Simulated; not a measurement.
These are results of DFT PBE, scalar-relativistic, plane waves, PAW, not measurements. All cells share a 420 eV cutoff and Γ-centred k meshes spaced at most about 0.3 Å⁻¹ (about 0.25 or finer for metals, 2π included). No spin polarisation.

All energies are static (0 K, no zero-point motion).

Question: Which of these relaxed structures of TlRuS₃ is the lowest in energy?
A.

```
Tl Ru S
1.0
     3.30466    1.90794    2.79638
    -3.30466    1.90794    2.79638
     0.00000   -3.81589    2.79638
Tl Ru S
1 1 3
Direct
  0.49830 0.49830 0.49830
  0.92284 0.92284 0.92284
  0.02348 0.47207 0.02348
  0.47207 0.02348 0.02348
  0.02348 0.02348 0.47207
```

B.

```
Tl Ru S
1.0
     6.72300    0.00000    0.00000
    -3.36150    5.82229    0.00000
     0.00000    0.00000    5.68918
Tl Ru S
2 2 6
Direct
  0.33333 0.66667 0.75000
  0.66667 0.33333 0.25000
  0.00000 0.00000 0.00000
  0.00000 0.00000 0.50000
  0.83806 0.67612 0.75000
  0.32388 0.16194 0.75000
  0.83806 0.16194 0.75000
  0.16194 0.32388 0.25000
  0.67612 0.83806 0.25000
  0.16194 0.83806 0.25000
```

C.

```
Tl Ru S
1.0
     4.71653    0.00000    0.00000
     0.00000    4.71653    0.00000
     0.00000    0.00000    4.71653
Tl Ru S
1 1 3
Direct
  0.50000 0.50000 0.50000
  0.00000 0.00000 0.00000
  0.50000 0.00000 0.00000
  0.00000 0.50000 0.00000
  0.00000 0.00000 0.50000
```

Answer: B. The next of these, A, lies 159 meV/atom higher. Forms: B hexagonal perovskite (2H) type, P6_3/mmc; A R3m; C cubic perovskite type, Pm-3m. Counting S atoms around Ru and Tl (those within 1.25 times the shortest such distance or 1.15 times the sum of covalent radii, 1.27 where that leaves under three; a plus sign parts nearer from farther groups; the shortest distance is added where it exceeds 1.18 times the sum of covalent radii): B has Tl 12 from 3.4 Å, Ru 6; A has Tl 12 from 3.2 Å, Ru 3+3; C has Tl 12 from 3.3 Å, Ru 6. All come from invented guesses.

These runs have no spin–orbit coupling, which can matter for Tl. In R3m, Pm-3m an odd number of electrons in the primitive cell allows no gap without spin; a larger cell or a magnetic state could open one. Cells relaxed within their symmetry can be saddle points. Some structure types and database cells were kept out of the candidates from the start, so a known form may be missing.
